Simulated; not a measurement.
Method: DFT PBE, scalar-relativistic, plane waves, PAW. All cells share a 420 eV cutoff and Γ-centred k meshes spaced at most about 0.3 Å⁻¹ (2π included). No spin polarisation in the final relaxations.

These are static total energies at zero pressure.

Two forms of ZrTi2O6 were relaxed alike.

A.

```
Zr Ti O
1.0
    -1.74367    1.74367    7.40603
     1.74367   -1.74367    7.40603
     1.74367    1.74367   -7.40603
Zr Ti O
1 2 6
Direct
  0.50000 0.50000 0.00000
  0.83110 0.83110 0.00000
  0.16890 0.16890 0.00000
  0.75000 0.25000 0.50000
  0.08771 0.58771 0.50000
  0.41229 0.91229 0.50000
  0.58771 0.08771 0.50000
  0.91229 0.41229 0.50000
  0.25000 0.75000 0.50000
```

B.

```
Zr Ti O
1.0
     3.51990    0.00000    0.00000
    -1.75995    3.04832    0.00000
     0.00000    0.00000    8.39471
Zr Ti O
1 2 6
Direct
  0.00000 0.00000 0.50000
  0.66667 0.33333 0.84427
  0.33333 0.66667 0.15573
  0.00000 0.00000 0.76752
  0.33333 0.66667 0.40693
  0.66667 0.33333 0.07961
  0.66667 0.33333 0.59307
  0.00000 0.00000 0.23248
  0.33333 0.66667 0.92039
```

Problem. Which placement of the atoms is lower in energy, and by how much?

Solution. B is lower, by 19 meV/atom. The two share one framework of sites and differ in which element sits where. A has Zr and Ti ordered on fluorite sites, space group I4/mmm (No. 139), 10.0 Å³/atom and a gap of 1.29 eV on its mesh; B has Zr and Ti ordered on fluorite sites, space group P-3m1 (No. 164), 10.0 Å³/atom and a gap of 1.57 eV. Counting O atoms around Ti and Zr (those within 1.25 times the shortest such distance or 1.15 times the sum of covalent radii, 1.27 where that leaves under three), A and B both have Zr 8, Ti 8. In A, Zr is surrounded by 8 O at 2.17 Å, 4 Zr at 3.49 Å and 8 Ti at 3.51 Å; around Ti lie 8 O at 2.12 Å, 8 Ti at 3.44–3.49 Å and 4 Zr at 3.51 Å; around O on a site of symmetry -4m2 lie 4 Ti at 2.12 Å and 6 O at 2.40–2.47 Å; 1 more site not described. In B, Zr is surrounded by 8 O at 2.18–2.25 Å, 6 Zr at 3.52 Å and 6 Ti at 3.53 Å; Ti is surrounded by 1 O at 1.98 Å, 7 O at 2.11–2.13 Å, 3 Ti at 3.31 Å, 6 Ti at 3.52 Å and 3 Zr at 3.53 Å; O on its first site has 3 Ti at 2.13 Å, 1 Zr at 2.25 Å and 6 O at 2.40–2.50 Å; 2 more sites not described. Both come from invented guesses.

Kohn–Sham gaps at this level usually fall short of measured ones. Cells relaxed within their symmetry can be saddle points.

Time and hardware: of two of the runs behind this (PBE cell relaxation; inputs of 9 atoms), the shorter took 2.3 min of wall time and the longer 4 min, on one thread of Intel Xeon at 2.5 GHz (Skylake/Cascade Lake). Launch command: `dft run input.yaml --threads 1 --pin off --max-ram 2560MiB --backend cpu --events-out ev --progress --plain --runs-dir out`. The hosts were shared with other jobs. The program was a development build.
